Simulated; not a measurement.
AuCu3-type LaZn₃

Method: PBEsol, scalar-relativistic; no spin polarisation; PAW, 420 eV, 8×8×8 k-mesh, Gaussian smearing of 0.05 eV; PAW files: the program's generated set soft_2.

```cif
data_structure
_symmetry_space_group_name_H-M 'Pm-3m'
_symmetry_Int_Tables_number 221
_cell_length_a 4.3809
_cell_length_b 4.3809
_cell_length_c 4.3809
_cell_angle_alpha 90.000
_cell_angle_beta 90.000
_cell_angle_gamma 90.000
_cell_volume 84.08
loop_
_atom_site_label
_atom_site_type_symbol
_atom_site_symmetry_multiplicity
_atom_site_Wyckoff_symbol
_atom_site_fract_x
_atom_site_fract_y
_atom_site_fract_z
_atom_site_occupancy
La1 La 1 a 0.00000 0.00000 0.00000 1
Zn1 Zn 3 c 0.00000 0.50000 0.50000 1
```

The start was a prototype's sites filled with these elements, not a measured cell.

The cell above was scaled in volume, its shape and atoms being fixed by the lattice's symmetry. Energies are counted from the cell above.

The cell is relaxed to zero pressure at this level.

```
V (Å³/atom)  ΔE (meV/atom)  P from the stress (GPa)
     20.179           6.66                     2.59
     20.599           1.61                     1.23
     21.020           0.00                     0.00
     21.440           1.48                    -1.10
     21.860           5.71                    -2.10
```

Q: Do the energies and the pressures agree? Compare −ΔE/ΔV between neighbouring points (1 meV/Å³ = 0.1602 GPa) with the mean of their pressures.

A: 
| interval (Å³/atom) | −ΔE/ΔV (GPa) | mean P (GPa) |
| --- | --- | --- |
| 20.18 to 20.60 | 1.9 | 1.9 |
| 20.60 to 21.02 | 0.6 | 0.6 |
| 21.02 to 21.44 | -0.6 | -0.6 |
| 21.44 to 21.86 | -1.6 | -1.6 |
They differ by 0.01 GPa at most.

Q: What do the two routes give for V0, B0 and B0′?

A: A third-order Birch–Murnaghan fit of the energies: V0 = 21.02 Å³/atom, B0 = 59 GPa, B0′ = 4.4. A polynomial of P in ln V, with B = −dP/d ln V at P = 0: V0 = 21.02 Å³/atom, B0 = 58 GPa, B0′ = 4.2.

B0·V0 = 58.6 GPa × 21.02 Å³ = 7.69 eV/atom sets the scale: near the minimum ΔE ≈ ½ B0 V0 x², with x = V/V0 − 1, and a pressure of 0.6 GPa squeezes the volume by about 1 %. At the ends of the curve: x = −4.0 % predicts 6.2 meV/atom and the run gives 6.7; x = +4.0 % predicts 6.1 meV/atom and the run gives 5.7. The lopsidedness is anharmonic: atoms resist being pushed together more than being pulled apart.

Spin–orbit coupling, which matters for such heavy elements, is left out. The run is a metal.

Time and hardware: 5 of the runs behind this (PBEsol single point; inputs of 4 atoms) took 3.3 to 14 s of wall time each (median 3.4 s), on 4 threads of Arm Neoverse N1. Launch command: `dft run input.yaml --threads 4 --pin off --max-ram 4096MiB --backend cpu --events-out ev --progress --plain --runs-dir out`. The hosts were shared, so the times are rough. The program was a development build.
